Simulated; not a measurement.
## CrSi6Mo2: rattling a relaxed structure

The structure comes from a generated guess, relaxed at this level; another structure or a mixture of phases may lie lower.

Method: DFT PBE, scalar-relativistic, plane waves, PAW. Cutoff 420 eV; k points 12×12×12 on the computed 9-atom cell (Γ-centred); Gaussian smearing, width 0.10 eV; no spin polarisation.

The cell below (9 atoms, space group Immm (No. 71)) is relaxed within its symmetry.

```
CELL_PARAMETERS angstrom
-1.59049 3.88304 4.76088
1.59049 -3.88304 4.76088
1.59049 3.88304 -4.76088
ATOMIC_POSITIONS crystal
Cr 0.50000 0.50000 0.00000
Si 0.17601 0.83788 0.33812
Si 0.83057 0.50000 0.33057
Si 0.50024 0.16212 0.33812
Si 0.49976 0.83788 0.66188
Si 0.16943 0.50000 0.66943
Si 0.82399 0.16212 0.66188
Mo 0.83341 0.83341 0.00000
Mo 0.16659 0.16659 0.00000
```

For the test it was strained at random (σ = 1.5 % a component), the atoms were moved at random (σ = 0.10 Å), and all was relaxed again on a coarse 8×8×8 mesh (in the run’s order of axes) with 0.20 eV smearing, with no symmetry imposed.

Trial moments died out on the coarse mesh, so the last step has no spin; another magnetic start might hold.

Problem. Does it come back?

Solution. It returns, within 1 meV/atom of the unmoved cell on that mesh and with the same symmetry when read at 0.1 Å. So it is stable against the distortions that fit this cell and that this random move excites. Modes that don't fit the cell aren't tested.

Wall times with 9 atoms in the input, where recorded: PBE single point (2 runs), 14 to 43 s each; PBE cell relaxation (2 runs), 3.1 to 6.8 min each. They ran on 4 threads of Arm Neoverse N1. Launch command: `dft run input.yaml --threads 4 --pin off --max-ram 8192MiB --backend cpu --events-out ev --progress --plain --runs-dir out`. This isn't a like-for-like benchmark. The hosts were shared with other jobs. The program was a development build.
